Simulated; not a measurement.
Recipe of this trial structure of Sn2Ge3: random cell by space group and Wyckoff sites (P4mm, No. 99). The dimensions are guesses.

```
CELL_PARAMETERS angstrom
5.03578 0.00000 0.00000
0.00000 5.03578 0.00000
0.00000 0.00000 5.26433
ATOMIC_POSITIONS crystal
Sn 0.00000 0.50000 0.53018
Sn 0.50000 0.00000 0.53018
Ge 0.00000 0.50000 0.07484
Ge 0.50000 0.00000 0.07484
Ge 0.00000 0.00000 0.14915
```

Method: DFT PBE, scalar-relativistic, plane waves, PAW. Cutoff 420 eV, Gaussian smearing, Γ-centred meshes. Cell and atoms relax first on a coarse mesh, the cell is then made exact in the group found at 0.06 to 0.08 Å, and last on a converged mesh; the steps can't lower the symmetry of their start. No spin polarisation.

A guess keeps its type if space group and coordination stay and the shape of the cell changes little (axis ratios within about 15 %, angles within 6°); the volume may change.

Question: Does it keep its structure type, or change into something else?

Answer: It doesn't keep its type. The symmetry stays P4mm (No. 99). The volume per atom shrinks by 3.8 %, from 26.7 to 25.7 Å³. The shortest distance goes from 2.40 Å (Sn–Ge) to 2.71 Å (Ge–Ge). The ratio c/a of the conventional cell changes by a factor of 1.62. Counting neighbours within 15 % of an atom's shortest distance, the start has Ge 3/4, Sn 1 and the end Ge 4/7, Sn 5. In detail, at the end Sn has 1 Ge at 2.85 Å, 4 Sn at 2.99 Å and 2 Ge at 3.37 Å; Ge on a site of symmetry 2mm has 2 Ge at 2.71 Å, 1 Sn at 2.85 Å and 4 Ge at 2.99 Å; Ge on a site of symmetry 4mm is surrounded by 4 Ge at 2.71 Å and 4 Sn at 3.37 Å.

```
Sn Ge
1.0
     4.23137    0.00000    0.00000
     0.00000    4.23137    0.00000
     0.00000    0.00000    7.17119
Sn Ge
2 3
Direct
  0.00000 0.50000 0.58607
  0.50000 0.00000 0.58607
  0.00000 0.50000 0.98383
  0.50000 0.00000 0.98383
  0.00000 0.00000 0.21941
```

The last run used an 8×8×6 mesh (in the run's order of axes) for its 5-atom cell and Gaussian smearing of 0.10 eV. A structure relaxed within its symmetry needn't be a true minimum. Another cell of the same search, in R-3m, lies 87 meV/atom lower, so this cell isn't the stable form at this level.

In counts of neighbours, a slash parts the counts of unlike sites.

Time and hardware: 3 of the runs behind this (PBE cell relaxation; inputs of 5 atoms) took 34 s to 3.1 min of wall time each, on one thread of Intel Xeon 6975P-C (Granite Rapids). Launch command: `dft run input.yaml --threads 1 --pin off --max-ram 2560MiB --backend cpu --events-out ev --progress --plain --runs-dir out`. The hosts were shared, so the times are rough. The program was a development build.
